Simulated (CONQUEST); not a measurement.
Here is a CONQUEST 1.3 calculation.

File Conquest_input:

```
IO.Title CoO
IO.Coordinates coords.dat
IO.FractionalAtomicCoords T
IO.Iprint 2
IO.Iprint_init 1
General.NumberOfSpecies 2
General.PseudopotentialType hamann
AtomMove.TypeOfRun static
AtomMove.FullStress T
Grid.GridCutoff 150
DM.SolutionMethod diagon
Diag.MPMesh T
Diag.GammaCentred T
Diag.MPMeshX 9
Diag.MPMeshY 9
Diag.MPMeshZ 6
Diag.kT 0.00183747
minE.SCTolerance 1e-6
SC.MaxIters 100
IO.AtomChargeOutput T
Spin.SpinPolarised T
Spin.FixSpin F
SC.LinearMixingFactor 0.3
SC.MaxPulay 8
%block ChemicalSpeciesLabel
1 58.930 Co
2 16.000 O
%endblock
%block Co
Atom.SpinNeUp 9.5000
Atom.SpinNeDn 7.5000
%endblock
%block O
Atom.SpinNeUp 3.0000
Atom.SpinNeDn 3.0000
%endblock
```

coords.dat

```
    5.6963832642     0.0000000000     0.0000000000
    0.0000000000     5.6963832642     0.0000000000
    0.0000000000     0.0000000000     8.0559024693
4
  0.0155200000   0.9921540000   0.0004510000 1 T T T
  0.5155200000   0.4921540000   0.5004510000 1 T T T
  0.0024550000   0.9899840000   0.5071410000 2 T T T
  0.5024550000   0.4899840000   0.0071410000 2 T T T
```

Potentials or basis: PseudoDojo NC PBEsol, DZP, grid cutoff 150 Ha.

The run is started by

```bash
$ OMP_NUM_THREADS=1 Conquest
```

**Question.** Predict the site moments.

**Answer.** Co +2.61; O +0.37 μB.

**Question.** Estimate the band gap on the k mesh.

**Answer.** None (metal or under the smearing width).

Forces in eV/Å, atoms in the order of the input:
```
Co  -0.010 -0.002  0.007
Co  -0.010 -0.002  0.007
O    0.023 -0.003  0.009
O    0.023 -0.003  0.009
```

Caveat: the box holds several primitive cells, so bands are folded and the points are those of the box's own zone; moments can come out somewhat high in this basis; the basis of atomic orbitals isn't converged, which shifts pressures, moduli and gaps; semilocal functionals often make such compounds metallic where correlation or magnetic order opens a gap, which also shifts bond lengths.

Timing: a run of the PBEsol single point behind this took 5 min of wall time on one thread of Intel Xeon 6975P-C (Granite Rapids). The host was shared with other jobs.
